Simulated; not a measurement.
zincblende-structured ErSe

The computed numbers are results of PBE+U (U_eff = 6 eV on Er 4f), scalar-relativistic (collinear spin) in a plane-wave PAW code at 420 eV, Γ-centred 6×6×6 mesh, 0.05 eV Gaussian smearing; PAW files: the program's generated set soft_2.

```cif
data_structure
_symmetry_space_group_name_H-M 'P 1'
_symmetry_Int_Tables_number 1
_cell_length_a 4.7173
_cell_length_b 4.7173
_cell_length_c 4.7173
_cell_angle_alpha 60.000
_cell_angle_beta 60.000
_cell_angle_gamma 60.000
_cell_volume 74.23
loop_
_atom_site_label
_atom_site_type_symbol
_atom_site_fract_x
_atom_site_fract_y
_atom_site_fract_z
_atom_site_occupancy
Er1 Er 0.00000 0.00000 0.00000 1
Se1 Se 0.25000 0.25000 0.25000 1
```

This is a trial structure: such lanthanide and actinide compounds mostly take the rock-salt structure.

Magnetic state: ferromagnetic, site spin moments Er 2.01 μB.

Question: Which orbitals make up the states within about 0.6 eV of each band edge?

Answer: Valence edge: Er 4f 97 %. Conduction edge: Er 6s 68 %, Se 4s 21 %. Shares are among the projected shells; the gap is 0.98 eV.

Density of states (tetrahedra, averaged over 0.4 eV; states/eV per cell of 2 atoms; energy in eV from the Fermi level; projections on Löwdin-orthogonalised atomic orbitals, summed over sites):

| E | total | Er 4f up | Se 4p | Er 4f down | Er 5d up | Er 5d down | Er 6s | Se 4s |
| --- | --- | --- | --- | --- | --- | --- | --- | --- |
| -4.05 | 0.0 | 0.0 | 0.0 | 0.0 | 0.0 | 0.0 | 0.0 | 0.0 |
| -3.65 | 3.5 | 0.4 | 2.2 | 0.0 | 0.3 | 0.2 | 0.4 | 0.0 |
| -3.25 | 6.3 | 4.4 | 1.3 | 0.0 | 0.1 | 0.2 | 0.2 | 0.0 |
| -2.85 | 4.3 | 0.7 | 2.8 | 0.1 | 0.3 | 0.3 | 0.0 | 0.0 |
| -2.45 | 7.3 | 2.3 | 4.0 | 0.2 | 0.2 | 0.5 | 0.0 | 0.0 |
| -2.05 | 10.1 | 8.9 | 0.9 | 0.0 | 0.2 | 0.0 | 0.0 | 0.0 |
| -1.65 | 2.0 | 0.8 | 0.2 | 1.0 | 0.0 | 0.0 | 0.0 | 0.0 |
| -1.25 | 4.0 | 0.0 | 0.1 | 3.9 | 0.0 | 0.0 | 0.0 | 0.0 |
| -0.85 | 5.1 | 0.0 | 0.1 | 4.9 | 0.0 | 0.0 | 0.0 | 0.0 |
| -0.45 | 2.4 | 0.0 | 0.0 | 2.4 | 0.0 | 0.0 | 0.0 | 0.0 |
| -0.05 | 0.0 | 0.0 | 0.0 | 0.0 | 0.0 | 0.0 | 0.0 | 0.0 |
| 0.35 | 0.0 | 0.0 | 0.0 | 0.0 | 0.0 | 0.0 | 0.0 | 0.0 |
| 0.75 | 0.0 | 0.0 | 0.0 | 0.0 | 0.0 | 0.0 | 0.0 | 0.0 |
| 1.15 | 0.3 | 0.0 | 0.0 | 0.0 | 0.1 | 0.1 | 0.1 | 0.0 |
| 1.55 | 1.5 | 0.0 | 0.1 | 0.0 | 0.6 | 0.6 | 0.1 | 0.0 |
| 1.95 | 1.5 | 0.0 | 0.1 | 0.0 | 0.5 | 0.5 | 0.3 | 0.0 |
| 2.35 | 1.3 | 0.0 | 0.2 | 0.0 | 0.3 | 0.4 | 0.3 | 0.0 |
| 2.75 | 2.6 | 0.0 | 0.2 | 0.0 | 1.4 | 0.5 | 0.3 | 0.0 |
| 3.15 | 3.0 | 0.0 | 0.2 | 0.0 | 0.8 | 1.4 | 0.2 | 0.0 |
| 3.55 | 2.6 | 0.0 | 0.1 | 0.0 | 1.2 | 0.9 | 0.1 | 0.0 |
| 3.95 | 2.5 | 0.0 | 0.1 | 0.0 | 0.8 | 1.0 | 0.3 | 0.1 |
| 4.35 | 2.0 | 0.0 | 0.1 | 0.0 | 0.4 | 0.6 | 0.5 | 0.1 |
| 4.75 | 2.0 | 0.0 | 0.1 | 0.0 | 0.7 | 0.4 | 0.3 | 0.1 |
| 5.15 | 4.3 | 0.0 | 0.3 | 0.1 | 1.4 | 1.3 | 0.3 | 0.2 |

Open d and f shells can converge to several self-consistent states; this is the one that the run reached. For elements this heavy, spin–orbit coupling would shift levels and gaps; it isn't included here. The order of the orbitals lowers the symmetry: the run keeps 8 of the 24 point operations that the cell and its moments have. Site moments are of spin, integrated over atomic spheres. The run holds 1.0 f electrons more on Er than the trivalent ion has, so it is divalent here. In such compounds it is trivalent as a rule, so this state, and the gap that comes with it, is likely an artefact, and the extra f charge swells the ion. The moments were started parallel, and the real magnetic order may be another.

The open shells may stand above their lowest state, and forces and pressures are less sure for it.

The run behind this (2 atoms in its input, 2 SCF iterations) needed 40 s (wall time) on 2 threads of Arm Neoverse V2, with a peak memory of 0.58 GiB. The command was `dft run input.yaml --threads 2 --pin off --max-ram 2662MiB --backend cpu --events-out ev --progress --plain --runs-dir out`. The host was shared with other jobs. The program was a development build.
